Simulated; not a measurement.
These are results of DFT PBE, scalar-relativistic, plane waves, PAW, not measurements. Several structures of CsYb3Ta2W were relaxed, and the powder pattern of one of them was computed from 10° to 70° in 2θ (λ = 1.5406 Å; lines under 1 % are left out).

Cu Kα1 powder pattern (kinematic, no thermal factors).
| 2θ (°) | relative intensity |
| --- | --- |
| 15.89 | 100 |
| 17.72 | 5 |
| 23.89 | 58 |
| 23.94 | 1 |
| 25.16 | 35 |
| 26.42 | 27 |
| 29.94 | 48 |
| 32.11 | 20 |
| 35.01 | 93 |
| 35.89 | 91 |
| 36.81 | 20 |
| 36.91 | 17 |
| 39.47 | 43 |
| 40.30 | 1 |
| 40.45 | 4 |
| 43.57 | 26 |
| 47.41 | 28 |
| 48.23 | 4 |
| 48.91 | 26 |
| 49.01 | 19 |
| 51.66 | 33 |
| 52.35 | 8 |
| 52.43 | 13 |
| 54.40 | 17 |
| 55.17 | 7 |
| 55.88 | 8 |
| 57.68 | 6 |
| 57.89 | 1 |
| 58.30 | 7 |
| 58.94 | 6 |
| 60.87 | 7 |
| 62.13 | 13 |
| 62.22 | 38 |
| 63.93 | 33 |
| 64.11 | 3 |
| 65.17 | 3 |
| 67.16 | 2 |
| 67.58 | 4 |
| 69.83 | 6 |

Task: Which structure gives it?
A. Space group Cmmm (No. 65), orthorhombic, a = 6.683 Å, b = 10.803 Å, c = 7.316 Å. Around Cs lie 4 Ta at 3.58 Å and 2 Yb at 3.66 Å; Yb on a site of symmetry 2/m is surrounded by 2 W at 3.18 Å, 4 Yb at 3.18–3.34 Å and 4 Ta at 3.96 Å; around Ta lie 1 W at 2.37 Å, 1 Ta at 2.58 Å, 2 Cs at 3.58 Å and 6 Yb at 3.96–4.10 Å; W has 2 Ta at 2.37 Å and 6 Yb at 3.18–3.34 Å; 1 more site not described.
B. Space group P4/mmm (No. 123), tetragonal, a = 5.001 Å, c = 11.142 Å. Around Cs lie 6 Yb at 3.54–3.69 Å and 4 Cs at 5.00 Å; Yb on a site of symmetry 4mm has 4 Ta at 3.13 Å, 1 Cs at 3.69 Å, 1 Yb at 3.77 Å and 4 W at 4.01 Å; around Ta lie 2 W at 2.50 Å, 4 Yb at 3.13 Å and 4 Ta at 3.54 Å; W has 4 Ta at 2.50 Å and 8 Yb at 4.01 Å; 1 more site not described.
C. Space group P-6m2 (No. 187), hexagonal, a = 5.106 Å, c = 8.716 Å. Cs is surrounded by 3 W at 2.95 Å, 3 Yb at 2.95 Å, 6 Yb at 4.06 Å, 2 Ta at 4.36 Å and 6 Cs at 5.11 Å; Yb on a site of symmetry 3m has 1 W at 2.79 Å, 1 Yb at 3.14 Å, 6 Ta at 3.34 Å, 3 Yb at 4.06 Å and 3 Cs at 4.06 Å; Ta on its first site is surrounded by 3 Ta at 2.95 Å, 6 Yb at 3.34 Å and 2 Cs at 4.36 Å; W has 5 Yb at 2.79–2.95 Å and 3 Cs at 2.95 Å; 2 more sites not described.
D. Space group R-3m (No. 166), trigonal, a = 6.254 Å, c = 16.427 Å. Cs has 6 Yb at 3.28 Å and 6 Ta at 3.62 Å; Yb is surrounded by 4 Yb at 3.13 Å, 2 W at 3.13 Å, 2 Cs at 3.28 Å, 2 Ta at 3.54 Å and 4 Ta at 3.96 Å; around Ta lie 1 W at 2.43 Å, 3 Yb at 3.54 Å, 3 Cs at 3.62 Å, 3 Ta at 3.66 Å and 6 Yb at 3.96 Å; around W lie 2 Ta at 2.43 Å and 6 Yb at 3.13 Å.

Result: B. Its strongest line, at 2θ = 15.89°, has d = λ/(2 sin θ) = 5.571 Å and is the (0 0 2) reflection of the conventional P4/mmm cell with a = 5.001 Å, c = 11.142 Å. The others have their strongest lines at 31.5° (A); 35.1° (C); 33.5° (D).

The cells needn't be stable.
